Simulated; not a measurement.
# Structure optimisation: tungsten, simple cubic

Computed with DFT, r2SCAN, plane waves (500 eV) with PAW, scalar-relativistic. The PAW files were generated under PBE, with cores re-solved for the functional.

k-point mesh 12×12×12, Fermi-Dirac smearing 0.1 eV, no spin polarisation. Cell and atoms relax.

Starting structure:

```yaml
crystal:
  lattice:
    - [2.57708, 0.00000, 0.00000]
    - [0.00000, 2.57708, 0.00000]
    - [0.00000, 0.00000, 2.57708]
  atoms:
    - { symbol: W, position: [0.00000, 0.00000, 0.00000] }
```

Q: The pressure at the start is 13.2 GPa. By how much does the volume change?

A: From 17.12 to 18.03 Å³ per atom, 5.3 %. The final cell has a = 2.622 Å.

Q: How much energy does the relaxation gain?

A: 35.9 meV per atom.

Timing: a run of the r2SCAN relaxation behind this needed 18 s of wall time on one thread of Intel Xeon Platinum 8259CL (Skylake/Cascade Lake). The host was shared with other jobs. The program was a development build.
